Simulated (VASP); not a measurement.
The system is TaBe2.

```xyz
3
Lattice="0.0000 2.7902 2.7902 2.7902 0.0000 2.7902 2.7902 2.7902 0.0000" Properties=species:S:1:pos:R:3 pbc="T T T"
Ta    0.0000    0.0000    0.0000
Be    1.3951    1.3951    1.3951
Be    4.1854    4.1854    4.1854
```

The cell was built by a generator and needn't be a form met in nature.

- Program: VASP 6.6.1
- Task: single point
- Functional: PBE
- Potentials or basis: VASP PAW PBE potentials, release 64 (Ta_pv, Be)
- Cutoff: 520 eV
- k mesh: 8 × 8 × 8
- Occupations: fermi-dirac, width 0.05 eV
- Spin: no spin polarisation

On this cell: pressure 0.5 GPa; largest force zero by symmetry; band gap on the k mesh none (metal or under the smearing width).

The same run follows on a disturbed copy (atoms moved at random, drawn with an rms of 0.05 Å):

```xyz
3
Lattice="0.0000 2.7902 2.7902 2.7902 0.0000 2.7902 2.7902 2.7902 0.0000" Properties=species:S:1:pos:R:3 pbc="T T T"
Ta    0.0066    0.0447    0.0000
Be    1.3960    1.4433    1.3827
Be    4.2170    4.1354    4.2485
```

What does the disturbed cell give?

The energy (extrapolated to zero smearing) moves by +12.0 meV/atom; pressure 0.7 GPa; largest force 0.779 eV/Å; band gap on the k mesh none (metal or under the smearing width).

Forces on the atoms (eV/Å):
```
Ta   0.039 -0.690  0.359
Be  -0.013  0.167 -0.051
Be  -0.026  0.524 -0.308
```

Stress tensor (GPa, compression positive):
```
 0.80  2.80 -3.73
 2.80  0.55  0.77
-3.73  0.77  0.71
```

Of two timed runs behind this (PBE single point; inputs of 3 atoms), the shorter took 40 s of wall time and the longer 5 min, on one MPI rank of AMD EPYC 7R43 (Zen 3). Launch command: `mpirun -np 1 vasp_std > vasp.out`. The hosts were shared, so the times are rough.
